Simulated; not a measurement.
The calculation used DFT PBE, scalar-relativistic, plane waves, PAW. All cells share a 420 eV cutoff and Γ-centred k meshes spaced at most about 0.3 Å⁻¹ (2π included). No spin polarisation.

These are static total energies at zero pressure.

Two forms of Te₃Pb₄Se were relaxed alike.

A.

```
CELL_PARAMETERS angstrom
4.59345 0.00000 0.00000
0.00000 4.59345 0.00000
0.00000 0.00000 12.96101
ATOMIC_POSITIONS crystal
Te 0.00000 0.00000 0.00000
Te 0.50000 0.50000 0.25092
Te 0.50000 0.50000 0.74908
Pb 0.00000 0.00000 0.74158
Pb 0.50000 0.50000 0.00000
Pb 0.00000 0.00000 0.25842
Pb 0.50000 0.50000 0.50000
Se 0.00000 0.00000 0.50000
```

B.

```
CELL_PARAMETERS angstrom
0.00000 6.48029 4.64357
4.59835 0.00000 4.64357
4.59835 6.48029 0.00000
ATOMIC_POSITIONS crystal
Te 0.24234 0.24234 0.25766
Te 0.74234 0.74234 0.75766
Te 0.99405 0.99405 0.00595
Pb 0.50164 0.03188 0.49836
Pb 0.74249 0.25793 0.74207
Pb 0.03188 0.50164 0.96812
Pb 0.25793 0.74249 0.25751
Se 0.48529 0.48529 0.51471
```

Question: Which placement of the atoms is lower in energy, and by how much?

Answer: B is lower, by 4 meV/atom. The two share one framework of sites and differ in which element sits where. A has Te and Se ordered on rock salt sites, space group P4/mmm (No. 123), 34.2 Å³/atom and a gap of 0.44 eV on its mesh; B has Te and Se ordered on rock salt sites, space group Fmm2 (No. 42), 34.6 Å³/atom and a gap of 0.63 eV. Counting Se or Te atoms around Pb (for each partner element, those within 1.25 times its shortest distance or 1.15 times the sum of covalent radii, where it is the nearest in units of that sum or under 1.3; a plus sign parts groups by distance over the sum of covalent radii; a slash parts the counts of unlike sites), A has Pb 6 and B has Pb 5+1/6. Origin: A, invented; B, invented, then shaken at random and relaxed again.

These runs have no spin–orbit coupling, which can matter for Pb and Te. Kohn–Sham gaps at this level usually fall short of measured ones. The missing spin–orbit coupling can work the other way here. Cells relaxed within their symmetry can be saddle points.
